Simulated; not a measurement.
Single point with r2SCAN, no spin polarisation. Cutoff 500 eV, PAW datasets, 5×5×6 Γ-centred k mesh, cold filling (width 0.0143 eV).

Computed maps in the lattice plane spanned by b (left to right, 5.57 Å, 17 points from zero) and c (bottom to top, 4.66 Å, 14 points from zero), 82° apart, at height 0.388 along a. The fields are smooth PAW ones with compensation charges, not the true ones near nuclei.

Valence density. Digits on a logarithmic scale: 0 up to 0.03 e/Å³, each further digit a factor of 1.6, 9 from 1.3 e/Å³ up:
```
11346788642101111
11247999963212322
11247999985223332
11136999985323433
11125799875444332
33223466654797433
56543233335999634
89864222234899646
99996322344466458
99997433344432358
99997533344321247
78987543333210124
45666654322100012
23456665421000001
```

ELF. Ten even steps from '0' (0.01) to '9' (0.86):
```
00025788740000110
00037878983002441
00048944996003653
00038986996001452
00016999981000010
01000577620242000
67730011000444103
99983000000244108
97997100010011049
93497200123100069
98787300012210059
89886310001100026
46654431000000001
01224665200000000
```

Q: The cell is Mg2P2O7. Which atoms lie within 0.2 Å of this plane, and where (fractions of b and c)?

A: O at (0.08, 0.29), O at (0.39, 0.77). The whole cell:
```yaml
crystal:
  lattice:
    - [3.40277, 4.40358, 0.00000]
    - [3.40277, -4.40358, 0.00000]
    - [1.02135, 0.00000, -4.54690]
  atoms:
    - { symbol: O, position: [0.00000, 0.00000, 0.00000] }
    - { symbol: O, position: [0.38800, 0.07800, 0.29200] }
    - { symbol: O, position: [0.92200, 0.61200, 0.70800] }
    - { symbol: O, position: [0.61200, 0.92200, 0.70800] }
    - { symbol: O, position: [0.07800, 0.38800, 0.29200] }
    - { symbol: Mg, position: [0.30700, 0.69300, 0.50000] }
    - { symbol: Mg, position: [0.69300, 0.30700, 0.50000] }
    - { symbol: P, position: [0.21000, 0.21000, 0.10800] }
    - { symbol: P, position: [0.79000, 0.79000, 0.89200] }
    - { symbol: O, position: [0.39200, 0.39200, 0.76700] }
    - { symbol: O, position: [0.60800, 0.60800, 0.23300] }
```

Origin: a known structure type with other elements, at an estimated volume, so it need not be a known compound. Caveats: atoms or cell far from equilibrium.

The run behind this (11 atoms in its input) took 2 min of wall time on one thread (processor not recorded). The program was a development build.
